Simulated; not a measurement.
# Si started on an O site in cubic perovskite BaTiO3, 40 atoms, charge 0

All numbers come from an electronic-structure code (PAW, plane waves, no spin–orbit coupling) at the single k point (¼, ¼, ¼) without its symmetry partners. The atoms were relaxed with PBEsol in a fixed cell; other functionals are single points on those atoms unless said otherwise. The valence top and gap of the host come from its small cell on a dense mesh, with the band extrema sought between the mesh points, lined up by the mean potential, PBEsol gap 1.81 eV, HSE06 gap 3.27 eV.

Relaxed structure:

```
CELL_PARAMETERS angstrom
7.94042 0.00000 0.00000
0.00000 7.94042 0.00000
0.00000 0.00000 7.94042
ATOMIC_POSITIONS crystal
Ba 0.99225 0.99080 0.00630
Ba 0.99296 0.00097 0.49931
Ba 0.99317 0.49767 0.99876
Ba 0.97192 0.51134 0.49106
Ba 0.50158 0.99423 0.00275
Ba 0.50232 0.00040 0.49951
Ba 0.50250 0.49835 0.99687
Ba 0.53404 0.52105 0.48813
Ti 0.24802 0.24662 0.24207
Ti 0.23035 0.20979 0.78813
Ti 0.24633 0.74190 0.25254
Ti 0.24861 0.73641 0.74295
Ti 0.74825 0.24662 0.24150
Ti 0.73800 0.24999 0.75006
Ti 0.74705 0.75414 0.24074
Ti 0.75019 0.75562 0.74846
O 0.25456 0.27650 0.01027
O 0.24983 0.73260 0.98470
O 0.24921 0.75606 0.49708
O 0.74776 0.24900 0.00223
O 0.74954 0.24921 0.50448
O 0.75001 0.75366 0.99903
O 0.75265 0.76134 0.49801
O 0.99619 0.25314 0.24477
O 0.99703 0.23629 0.77142
O 0.00115 0.75426 0.24729
O 0.99885 0.74152 0.74655
O 0.50670 0.25018 0.24414
O 0.50352 0.23594 0.76196
O 0.50319 0.75611 0.24651
O 0.50122 0.74485 0.74435
O 0.25100 0.00787 0.25007
O 0.24708 0.98321 0.76014
O 0.25167 0.51418 0.24857
O 0.25074 0.47112 0.69061
O 0.75196 0.00147 0.24839
O 0.75087 0.99443 0.75309
O 0.75186 0.50824 0.24266
O 0.74963 0.49753 0.75065
Si 0.26264 0.31932 0.53055
```

Chemical potentials μ are those of reference phases of the elements at zero temperature by the same functional (the usual solids, diamond for C, grey Sn, and the molecules H2, N2, O2, F2, Cl2, Br2 and S8).

```tsv
functional	E(defect) − E(host) − Σ nμ + q·E_VBM (eV)	monopole (eV)	alignment (eV)	formation energy at E_F = VBM (eV)	moment (μB)	wall time, shared host
PBEsol	10.24	0.00	0.00	10.24	0 (no spin)	21 s on NVIDIA H100 (relaxation)
HSE06	11.14	0.00	0.00	11.14	0 (no spin)	21 s on NVIDIA H100
```

HSE06 one-electron levels near the gap (the ten most localised at most), from the host's valence top:

```tsv
level (eV)	spin	filling	atoms sharing it	element of the atom with most weight
-0.28	both	2.00	17.4	spread
-0.17	both	2.00	21.5	spread
-0.14	both	2.00	21.5	spread
-0.10	both	2.00	16.2	spread
-0.09	both	2.00	20.0	spread
-0.02	both	2.00	16.4	spread
0.08	both	2.00	10.6	O
0.25	both	2.00	10.1	O
2.66	both	2.00	6.0	Si
3.52	both	2.00	7.6	Si
```

The runs had no spin polarisation though PBEsol leaves holes or close levels at the Fermi level; a state of higher spin may be lower.

All elements are taken at their own reference at once; growth conditions shift these energies, within the limits that competing phases set.

The ideal cubic host may itself distort, and that gain is in these energies.

One k point and a cell of this size can leave errors of several tenths of an eV in such numbers.
